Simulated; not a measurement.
Theory: DFT PBE, scalar-relativistic, plane waves, PAW. Each cell gets a short relaxation within its symmetry: 420 eV, a coarse mesh through Γ, smearing of 0.2 eV, at most 16 steps to 0.08 eV/Å and 0.8 GPa. No spin polarisation. Energies are free energies per atom, good to about 0.1 eV/atom between metallic cells, end volumes are rough, and groups of ends are read at 0.1 Å.

Two unrelaxed guesses for LuIn2SiAu2:

A.

```
Lu In Si Au
1.0
     4.60000    0.00000    0.00000
    -2.30000    3.98372    0.00000
     0.00000    0.00000    6.75000
Lu In Si Au
1 2 1 2
Direct
  0.00000 0.00000 0.00000
  0.66667 0.33333 0.78000
  0.33333 0.66667 0.22000
  0.00000 0.00000 0.50000
  0.33333 0.66667 0.66000
  0.66667 0.33333 0.34000
```

B.

```
Lu In Si Au
1.0
     4.27668    0.00000    0.00000
    -2.13834    3.70371    0.00000
     0.00000    0.00000    7.18049
Lu In Si Au
1 2 1 2
Cartesian
  0.0000 0.0000 3.5902
  0.0000 2.4691 5.2501
  2.1383 1.2346 1.9304
  0.0000 0.0000 0.0000
  0.0000 2.4691 2.4371
  2.1383 1.2346 4.7434
```

Task: Compare their energies before and after the relaxation.

Result: As given, A is lower by 0.61 eV/atom. Relaxed, both fall into the same structure. A goes from P-3m1 at 20.6 Å³/atom to P-3m1 at 20.9 Å³/atom and gains 0.18 eV/atom. B goes from P-3m1 at 19.0 Å³/atom to P-3m1 at 20.8 Å³/atom and gains 0.79 eV/atom. The closest pair in A goes from In–Au at 2.78 Å to In–Au at 2.89 Å. The closest pair in B goes from In–Au at 2.52 Å to In–Au at 2.89 Å. At the end, in A: Lu is surrounded by 2 Si at 2.94 Å, 6 Au at 3.14 Å and 6 In at 3.31 Å; In has 5 Au at 2.89–2.94 Å, 3 Si at 3.14 Å and 3 Lu at 3.31 Å; around Si lie 2 Lu at 2.94 Å, 6 In at 3.14 Å and 6 Au at 3.31 Å; around Au lie 5 In at 2.89–2.94 Å, 3 Lu at 3.14 Å and 3 Si at 3.31 Å.

Spin–orbit coupling, which can matter for Au, is left out.

Cost: of two of the runs behind this (PBE cell relaxation; inputs of 6 atoms), the shorter needed 20 s of wall time and the longer 28 s, on one thread of AMD EPYC 9R45 (Zen 5). Launch command: `dft run input.yaml --threads 1 --pin off --max-ram 2560MiB --backend cpu --events-out ev --progress --plain --runs-dir out`. The hosts were shared, and the program was a development build.
